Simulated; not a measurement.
**Li2CO3: Quadrupolar parameters**

The cell is an entry of the Crystallography Open Database (COD) whose atoms were relaxed with PBE, the cell held.

Space group C2/c (No. 15); a = 8.3593, b = 4.9725, c = 6.1975 Å, β = 114.83°.

```
site  Wyckoff  site symmetry       x       y       z
  Li       8f              1  0.6976  0.9472  0.8358
   C       4e              2  0.5000  0.5670  0.2500
  O7       4e              2  0.5000  0.8244  0.2500
  O9       8f              1  0.1475  0.9358  0.3127
```

One atom of each set is listed; the run and its k-mesh use a cell of 12 atoms with edges of 4.86, 4.86, 6.20 Å.

Method: Kohn–Sham DFT, r2SCAN, plane waves and PAW, scalar-relativistic, 500 eV cutoff, Γ-centred 5×5×4 k-points, Fermi–Dirac smearing 0.02 eV.

C_Q = eQV_zz/h, which is 24.18 MHz for Q = 1 b and V_zz = 10²¹ V/m²; η = (V_xx − V_yy)/V_zz.

⁷Li: I = 3/2, Q = -40.10 mb; 17O: I = 5/2, Q = -25.58 mb. Quadrupole moments are those of Pyykkö's year-2017 table.

| site | atoms | first shell | V_xx, V_yy, V_zz (10²¹ V/m²) | η | C_Q (MHz) |
| --- | --- | --- | --- | --- | --- |
| Li | 4 | 4 O at 1.89–2.01 Å; also 3 O at 3.09–3.25 Å | -0.006, -0.071, 0.077 | 0.85 | -0.075 |
| C | 2 | 3 O at 1.28–1.30 Å | -1.36, -1.78, 3.13 | 0.13 | – |
| O7 | 2 | 1 C at 1.28 Å, 2 Li at 1.89 Å; also 2 Li at 3.10 Å | 0.19, 12.22, -12.42 | 0.97 | 7.68 |
| O9 | 4 | 1 C at 1.30 Å, 3 Li at 1.94–2.01 Å; also 2 Li at 3.09–3.25 Å | -0.79, -12.15, 12.94 | 0.88 | -8.01 |

At C V_zz stands upright on the plane through its three neighbours (within 1°).

C has no stable isotope with a ground-state quadrupole moment in the table, so no C_Q is given.

The largest force is 0.5 eV/Å, so the atoms aren't at the calculated equilibrium and relaxing them would move these values. With these PAW files V_zz is typically within 2 to 3 % of all-electron values, but misses above 10 % occur on Li. Where η is near 1 the sign of V_zz means little.

Hardware: 1 thread of Intel Xeon 6975P-C (Granite Rapids) (x86_64; 16 cores open to the job, memory cap 2.5 GiB, no GPU), a shared host with a load of 0.4 a core. Wall time 14 s, CPU time 14 s, peak memory 0.74 GiB.
